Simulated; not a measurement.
**Structures of Zn$_{2}$As: which is lowest?**

Plane-wave DFT with scalar-relativistic PAW potentials, cutoff 420 eV, Γ-centred meshes chosen by cell and gap, Gaussian smearing with energies taken to zero width. Every cell was relaxed (cell and atoms) in a run of its own, within the symmetry of its start. Functional: PBE.

Relaxed structures (starts from databases or built by putting these elements on another compound's sites):
A. P6_3/mmc, 6 atoms in the computed cell, a = 4.067 Å, c = 8.199 Å; sites (symmetry × multiplicity) Zn 3m. × 4, As -6m2 × 2; start: built
B. P4_2/mnm, 6 atoms in the computed cell, a = 5.855 Å, c = 4.032 Å; sites (symmetry × multiplicity) Zn m.2m × 4, As m.mm × 2; start: built
C. Immm, 6 atoms in the computed cell, a = 4.057 Å, b = 5.051 Å, c = 5.750 Å; sites (symmetry × multiplicity) Zn mm2 × 4, As mmm × 2; start: built
D. P4/nmm, 6 atoms in the computed cell, a = 4.044 Å, c = 6.685 Å; sites (symmetry × multiplicity) Zn -4m2 × 2 + 4mm × 2, As 4mm × 2; start: built
E. P6/mmm, 3 atoms in the computed cell, a = 4.398 Å, c = 3.184 Å; sites (symmetry × multiplicity) Zn -6m2 × 2, As 6/mmm × 1; start: built

**Question.** Rank them by energy. Could pressure change the order?

**Answer.**
```tsv
structure	group	E − E(lowest) (meV/atom)	V (Å³/atom)	gap on mesh (eV)
C	Immm	0.0	19.64	0.00
A	P6_3/mmc	13.6	19.57	0.00
D	P4/nmm	77	18.22	0.00
B	P4_2/mnm	138	23.04	0.00
E	P6/mmm	238	17.78	0.00
```

C is lowest, 14 meV/atom under A. D is denser by 1.42 Å³/atom, so pressure favours it: ΔE/ΔV, with ΔE in eV and 1 eV/Å³ = 160.2 GPa, gives about 9 GPa for equal enthalpy if both cells were rigid, a rough figure since the two compress differently. Other structures may lie lower than all of these, and vibrations aren't counted.

Cost: 5 timed runs behind this (PBE cell relaxation; inputs of 3 to 6 atoms) took 47 s to 8 min of wall time each (median 83 s), on one thread of Arm Neoverse V2 or Intel Xeon 6975P-C (Granite Rapids). Launch command: `dft run input.yaml --threads 1 --pin off --max-ram 2560MiB --backend cpu --events-out ev --progress --plain --runs-dir out`. The hosts were shared, so the times are rough. The program was a development build.
